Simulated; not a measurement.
## Mg started on a Ca site in rocksalt CaO, 64 atoms, charge 0

All numbers come from an electronic-structure code (PAW, plane waves, no spin–orbit coupling) at the single k point (¼, ¼, ¼) without its symmetry partners. The atoms were relaxed with PBEsol in a fixed cell; other functionals are single points on those atoms unless said otherwise. The valence top and gap of the host come from its small cell on a dense mesh, with the band extrema sought between the mesh points, lined up by the mean potential, PBEsol gap 3.54 eV, HSE06 gap 5.31 eV.

Cell: a = 9.535 Å, b = 9.535 Å, c = 9.535 Å, α = 90.00°, β = 90.00°, γ = 90.00°.

Nearest atoms after relaxation, from the placed atom (for vacancies from the middle of the vacant sites): O at 2.29 Å, O at 2.29 Å, O at 2.30 Å, O at 2.30 Å, O at 2.30 Å, O at 2.30 Å, Ca at 3.34 Å, Ca at 3.34 Å.

Chemical potentials μ are those of reference phases of the elements at zero temperature by the same functional (the usual solids, diamond for C, grey Sn, and the molecules H2, N2, O2, F2, Cl2, Br2 and S8).

```tsv
functional	E(defect) − E(host) − Σ nμ + q·E_VBM (eV)	monopole (eV)	alignment (eV)	formation energy at E_F = VBM (eV)	moment (μB)	wall time, shared host
PBEsol	1.24	0.00	0.00	1.24	0 (no spin)	20 s on NVIDIA H100 (relaxation)
```

**Question.** Estimate the formation energy and moment that HSE06 gives on these atoms.

**Answer.** 1.11 eV at E_F = VBM, moment 0 (no spin).

All elements are taken at their own reference at once; growth conditions shift these energies, within the limits that competing phases set.

One k point and a cell of this size can leave errors of several tenths of an eV in such numbers.
